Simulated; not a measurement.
MgSe:

```
CELL_PARAMETERS angstrom
3.05410 0.00000 0.00000
0.00000 3.11211 0.00000
0.00000 0.00000 4.87711
ATOMIC_POSITIONS crystal
Mg 0.00000 0.00000 0.00000
Se 0.00000 0.50000 0.50000
```

The cell was built by a generator and needn't be a form met in nature.

| Item | Value |
| --- | --- |
| Program | unnamed code |
| Task | relaxation of cell and atoms |
| Functional | PBEsol |
| Dispersion | D4 |
| Potentials or basis | built-in PAW |
| Cutoff | 420 eV (not typed: the program's choice for these potentials) |
| k mesh | 9 × 9 × 6 |
| Occupations | fermi-dirac, width 0.05 eV |
| Spin | no spin polarisation |

At the start: volume 23.18 Å³/atom.

Question: Where does the relaxation end?

Answer: It ends after 21 steps and the volume is 29.50 Å³/atom (+27.3 %); space group P4/mmm (No. 123, to 0.05 Å).

The path:
| step | energy change (eV) | largest force (eV/Å) | volume (Å³) |
| --- | --- | --- | --- |
| 1 | 0.0000 | 0.0000 | 46.36 |
| 2 | -0.1297 | 0.0000 | 44.38 |
| 3 | -0.3355 | 0.0000 | 43.98 |
| 4 | -0.6007 | 0.0000 | 43.76 |
| 5 | -0.8336 | 0.0000 | 43.48 |
| 6 | -1.0071 | 0.0000 | 44.31 |
| 7 | -1.1097 | 0.0000 | 46.20 |
| 8 | -1.1951 | 0.0000 | 47.87 |
| 9 | -1.2499 | 0.0000 | 49.61 |
| 10 | -1.2717 | 0.0000 | 51.94 |
| 11 | -1.2736 | 0.0000 | 52.08 |
| 12 | -1.2737 | 0.0000 | 51.95 |
| 13 | -1.3168 | 0.0000 | 51.95 |
| 14 | -1.3399 | 0.0000 | 53.86 |
| 15 | -1.3534 | 0.0000 | 56.06 |
| 16 | -1.3583 | 0.0000 | 58.01 |
| 17 | -1.3586 | 0.0000 | 58.51 |
| 18 | -1.3586 | 0.0000 | 58.75 |
| 19 | -1.3594 | 0.0000 | 58.75 |
| 20 | -1.3595 | 0.0000 | 59.00 |
| 21 | -1.3595 | 0.0000 | 59.00 |

Final structure:
```
Mg Se
1.0
     4.43861    0.00000    0.00000
     0.00000    3.64482    0.00000
     0.00000    0.00000    3.64674
Mg Se
1 1
Direct
  0.00000 0.00000 0.00000
  0.00000 0.50000 0.50000
```

Caveat: the volume moved by over 15 %; the plane-wave basis is chosen anew once the cell has moved, so the energies of steps on either side of that aren't comparable; the PAW data sets come from PBE, with cores solved anew for the run's functional, which leaves a small shift of forces and pressure.

Cost: the PBEsol+D4 cell relaxation behind this (2 atoms in its input) needed 54 s of wall time on 2 threads of Arm Neoverse V2, with a peak memory of 0.41 GiB. Launch command: `dft run input.yaml --threads 2 --pin off --max-ram 5632MiB --backend cpu --events-out ev --progress --plain --runs-dir out`. The host was shared, and the program was a development build.
